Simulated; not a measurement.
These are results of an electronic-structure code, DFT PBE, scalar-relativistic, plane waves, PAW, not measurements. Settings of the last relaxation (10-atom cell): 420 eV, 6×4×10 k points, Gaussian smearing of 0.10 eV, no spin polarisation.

Formation energies are uncorrected and refer to the elements' standard structures at the same level (F₂ as a molecule).

Task: Find a candidate orthorhombic metal made of F and Ta, with a formation energy near −2.91 eV/atom and a density near 4.9 g/cm³, in a cell of 10 atoms. Its symmetry should be Pbam (No. 55).

Result: TaF4, space group Pbam (No. 55). Ta has 2 F at 1.88 Å, 4 F at 2.10 Å and 2 Ta at 2.86 Å; around F on its first site lies 1 Ta at 1.88 Å; around F on its second site lie 2 Ta at 2.10 Å.

```
Ta F
1.0
     5.60140    0.00000    0.00000
     0.00000   10.79645    0.00000
     0.00000    0.00000    2.85762
Ta F
2 8
Direct
  0.00000 0.00000 0.00000
  0.50000 0.50000 0.00000
  0.77595 0.40141 0.00000
  0.27595 0.09859 0.00000
  0.65557 0.61729 0.50000
  0.84443 0.11729 0.50000
  0.15557 0.88271 0.50000
  0.34443 0.38271 0.50000
  0.72405 0.90141 0.00000
  0.22405 0.59859 0.00000
```

| Item | Value |
| --- | --- |
| Volume per atom | 17.3 Å³ |
| Density | 4.9 g/cm³ |
| Energy over the elements | −2.91 eV/atom |
| Gap on the 6×4×10 mesh of the 10-atom cell | 0 eV (a metal) |

The cell was found from a structure generator's guess, not taken from experiment. Other answers may fit too; this one was computed.

No dispersion correction is applied, so the spacing and binding between layers, chains or molecules are poorly described. These runs have no spin–orbit coupling, which can matter for Ta. A later test with randomly moved atoms came back to the same energy, though modes that don't fit the test's cell weren't probed.

Wall time of the runs with 10 atoms in the input, where recorded: PBE single point (2 runs), 37 to 38 s each; PBE cell relaxation (3 runs), 68 s to 13 min each. They ran on one thread of Arm Neoverse V2. Launch command: `dft run input.yaml --threads 1 --pin off --max-ram 2560MiB --backend cpu --events-out ev --progress --plain --runs-dir out`. Each time covers all that its run computed. The hosts were shared, so the times are rough. The program was a development build.
